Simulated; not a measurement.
# Run, InGaSe2

The input, for the program (plane waves, PAW):

```yaml
crystal:
  lattice:
    - [0.0, 0.0, 6.266453]
    - [3.932036, -3.932036, 3.133227]
    - [3.932036, 3.932036, -3.133227]
  atoms:
    - { symbol: In, position: [0.25, 0.0, 0.0] }
    - { symbol: In, position: [0.75, 0.0, 0.0] }
    - { symbol: Ga, position: [0.75, 0.5, 0.5] }
    - { symbol: Ga, position: [0.25, 0.5, 0.5] }
    - { symbol: Se, position: [0.657, 0.5, 0.814] }
    - { symbol: Se, position: [0.157, 0.186, 0.5] }
    - { symbol: Se, position: [0.343, 0.5, 0.186] }
    - { symbol: Se, position: [0.843, 0.814, 0.5] }
  symmetry: { tolerance: 0.0003 }
kpoints:
  mp_grid: { grid: [5, 5, 5], shift: [0, 0, 0] }
  band_path:
    path:
      - [0.0, 0.0, 0.0]
      - [0.0, 0.0, 0.5]
      - [0.0, 0.5, 0.5]
      - [0.0, 0.0, 0.0]
      - [0.81748164, 0.40874082, -0.40874082]
      - [0.18251836, 0.59125918, 0.40874082]
      - [0.0, 0.5, 0.5]
      - [0.0, 0.0, 0.5]
      - [0.5, 0.25, 0.25]
      - [0.5, 0.5, 0.0]
      - [0.0, 0.0, 0.0]
    npoints: 6
magnetization:
  spin_polarized: false
scf:
  occupations: { method: fermi_dirac, width: 0.0354 }
  lower_state_search: "off"
  max_iter: 200
hamiltonian:
  pseudopotentials: { kind: paw }
  xc: r2scan
basis:
  ecutwfc: 500
  fft_grid_basis: typed
output:
  forces: true
  stress: true
  eigenvalues: true
  bader: true
  populations: true
  elf: true
  write_potential: true
  volumetric_format: npy
  dos:
    e_range: [-12, 8]
    de: 0.05
    projected: { site_lists: { Ga: [Ga], In: [In], Se: [Se] } }
checkpoint:
  read: saved_state
```

The saved state is an earlier solution for the same cell, perhaps on another mesh. 

Parts of the output:

```
Pseudopotentials: kind: paw
Pseudopotential: In, paw, valence charge 13, recommended cutoff 500 eV (meta_gga), In.paw
Pseudopotential: Ga, paw, valence charge 13, recommended cutoff 500 eV (meta_gga), Ga.paw
Pseudopotential: Se, paw, valence charge 16, recommended cutoff 500 eV (meta_gga), Se.paw
Functional definition: r2SCAN
  exchange = r2scan_x(k0 = k0, k1 = k1, a1 = a1)
  correlation = r2scan_c
Crystal: 8 atoms, lattice volume = 193.770 Å³
Basis set: ecut = 500 eV, 4927 PW (Γ), exchange–correlation on 192×192×192 points (64 copies of the dense FFT grid, shifted against one another)
Bands: 70, of which v1, the nominal top of the filled ones, is band 58 counted from 1 (57 counted from 0)
Symmetry: 16 space group operations
Space group: I4/mcm (ITA 140), of the structure as read, at distance tolerance 1.7e-3 Å
k-points: 18 of 125
Initial density: read from a saved state, or passed on in memory by an earlier SCF of this step, an earlier step, the calling program or the single point that the run made first
Functional: x = r2scan, c = r2scan; τ floored in thin density (d = 2e-4 eV/Å³)
SCF iter   1: F=-40721.0121 eV  Δρ=8.98e-4  dr2=1.28e-3  dr2_τ=7.17e-5
SCF iter   2: F=-40721.0124 eV  Δρ=4.69e-4  dr2=3.28e-4  dr2_τ=1.42e-5
SCF iter   3: F=-40721.0125 eV  Δρ=1.45e-4  dr2=4.67e-5  dr2_τ=9.88e-7
SCF iter   4: F=-40721.0125 eV  Δρ=5.25e-5  dr2=6.77e-6  dr2_τ=1.20e-7
SCF iter   5: F=-40721.0125 eV  Δρ=1.60e-5  dr2=4.63e-7  dr2_τ=2.28e-8
SCF iter   6: F=-40721.0125 eV  Δρ=5.48e-6  dr2=4.65e-8  dr2_τ=1.55e-9
Free energy (F): -40721.0125 eV
Harris-Foulkes:  -40721.0125 eV  (|F-HF|=3.59e-8)
Internal energy: -40721.0112 eV  (E = F + TS)
E sigma→0 (E₀):  -40721.0118 eV
Entropy (-TS):   -0.0013 eV (-0.166 meV/atom)
Fermi energy:    8.6417 eV
--- Per-component energies (eV) ---
  E_band       = -1770.9867
  E_kinetic    = 1192.0206
  E_local      = -16599.8221  (includes V_loc(G=0)·N_el)
  E_nonlocal   = -792.8763
  E_hartree    = 7890.6906
  E_xc         = -926.4011
  E_vxc        = -763.1344  (∫ρ·V_xc dr)
  E_paw        = -20065.8911  (= ΣΔE_a)
  E_vpaw       = -630.4489  (= ΣTr[D̂ρ^β])
  E_aug_tail   = -0.0009  (compensation charges beyond the density's cutoff)
  E_vtau       = 41.9058  (kinetic-family band-sum trace: ∫τ·v_τ [+ j·A + Jᵃ·Aᵃ] dr)
  E_ewald      = -11412.2967
  E_core_change = -6.4341  (= ΣΔE_core)
  E_smearing   = -0.0013  (= −TS)
--- Stress (GPa, compression-positive) ---
        5.8628       0.0000       0.0000
        0.0000       5.8628       0.0000
        0.0000       0.0000       5.8289
  P = ⅓ Tr σ = 5.8515 GPa (58.515 kbar)
--- Löwdin populations: 8 sites ---
  site symbol       q [e]
     0     In     12.7782
     1     In     12.7782
     2     Ga     12.7281
     3     Ga     12.7281
     4     Se     16.1823
     5     Se     16.1823
     6     Se     16.1823
     7     Se     16.1823
  spilling = 0.0022 (of n_electrons = 116.0000)
--- Bader charges: 8 sites ---
  site symbol  charge [e]  shift [e]
     0     In      0.6331     0.0000
     1     In      0.6331     0.0000
     2     Ga      1.1034     0.0042
     3     Ga      1.1034     0.0042
     4     Se     -0.8683     0.0021
     5     Se     -0.8682     0.0021
     6     Se     -0.8683     0.0021
     7     Se     -0.8682     0.0021
```

Origin: a known structure type with other elements, at an estimated volume, so it need not be a known compound.

Cost: the run behind this (8 atoms in its input) took 2.7 min (wall time) on one thread (processor not recorded). The program was a development build.
